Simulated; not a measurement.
**YRu2Rh4 (I4/mmm)**

Level of theory: DFT PBE, scalar-relativistic, plane waves, PAW.

Plane waves to 420 eV, a k mesh through Γ of 8×8×8 on the computed 7-atom cell and Gaussian smearing (0.10 eV); no spin polarisation.

The structure is relaxed at this level of theory with its symmetry kept, and needn't be the ground state of this composition.

```
Y Ru Rh
1.0
    -3.31230    3.31230    2.54735
     3.31230   -3.31230    2.54735
     3.31230    3.31230   -2.54735
Y Ru Rh
1 2 4
Direct
  0.00000 0.00000 0.00000
  0.75000 0.25000 0.50000
  0.25000 0.75000 0.50000
  0.30107 0.30107 0.60214
  0.69893 0.69893 0.39786
  0.30107 0.69893 0.00000
  0.69893 0.30107 0.00000
```

| Property | Result |
| --- | --- |
| Space group | I4/mmm (No. 139) |
| Volume per atom | 15.97 Å³ |
| Formation energy from the elements' standard states (uncorrected) | -0.185 eV/atom |
| Kohn–Sham band gap | none (metal) |
| Density of states at the Fermi level | 10.6 states/eV per cell |
| Orbital (Löwdin) character within 0.5 eV of the Fermi level | Rh 4d 57 %, Ru 4d 33 % |
| Bulk modulus | 205 GPa |
| Its pressure derivative | 4.8 |
| Bader charge by site (e) | Y (1 in the cell) 1.70, Ru (2 in the cell) -0.01, Rh (4 in the cell) -0.42 |

Spin polarisation was left out, and a magnetic state may lie lower.

The cell was found from a structure generator's guess, not taken from experiment. Löwdin shares on free-atom orbitals overweight diffuse shells.

Wall times with 7 atoms in the input, where recorded: PBE cell relaxation (2 runs), 15 to 66 s each; PBE single point, 73 s. They ran on one thread of Intel Xeon 6975P-C (Granite Rapids). Launch command: `dft run input.yaml --threads 1 --pin off --max-ram 2560MiB --backend cpu --events-out ev --progress --plain --runs-dir out`. Each time covers all that its run computed. The hosts were shared, and the program was a development build.
